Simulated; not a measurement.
The cell is an ordered 8-atom cell of ZnSiAs₂ on the zincblende lattice (I-42d); cell and atoms were relaxed with r2SCAN. It is tetragonal, I-42d (No. 122); a = 5.604 Å, c = 10.930 Å in the conventional setting, 21.46 Å³ an atom. Zn is surrounded by 4 As at 2.45 Å; As is surrounded by 2 Si at 2.37 Å and 2 Zn at 2.45 Å; Si is surrounded by 4 As at 2.37 Å.

```
Zn As Si
1.0
    -2.80215    2.80215    5.46513
     2.80215   -2.80215    5.46513
     2.80215    2.80215   -5.46513
Zn As Si
2 4 2
Direct
  0.00000 0.00000 0.00000
  0.75000 0.25000 0.50000
  0.37500 0.38786 0.51286
  0.13786 0.62500 0.01286
  0.87500 0.86214 0.48714
  0.61214 0.12500 0.98714
  0.50000 0.50000 0.00000
  0.25000 0.75000 0.50000
```

The questions ask for values computed with a PAW code on this geometry. The cell comes from a prototype generator: it can be a known phase or a hypothetical one. Spin polarisation is off.

Given (6×6×6 mesh): With PBE the gap is 1.15 eV and direct, at Γ.

(1) What does r2SCAN give for the gap (6×6×6 mesh)?

(2) What does HSE06 give for the gap (4×4×4 mesh)?

(3) What does G0W0@PBE with 512 empty bands, a screening cutoff of 120 eV and a 4×4×4 mesh give?

Answers

(1) r2SCAN gives a direct gap of 1.43 eV at Γ. The gap differs by +0.28 eV from PBE's.

(2) HSE06 gives a direct gap of 1.77 eV at Γ. The gap differs by +0.62 eV from PBE's.

(3) 1.62 eV (the shift on the mesh added to PBE's least gap). The quasiparticle gap on this mesh is 1.62 eV (direct at Γ), against 1.15 eV from PBE: +0.47 eV. Renormalisation factors Z lie between 0.75 and 0.78. G0W0 here is at a finite number of bands, screening cutoff and k mesh, not at the basis limit.

Spin-orbit coupling is left out.

With a shallow d shell on the cation, G0W0 converges slowly in bands and cutoff, so these values are in doubt.
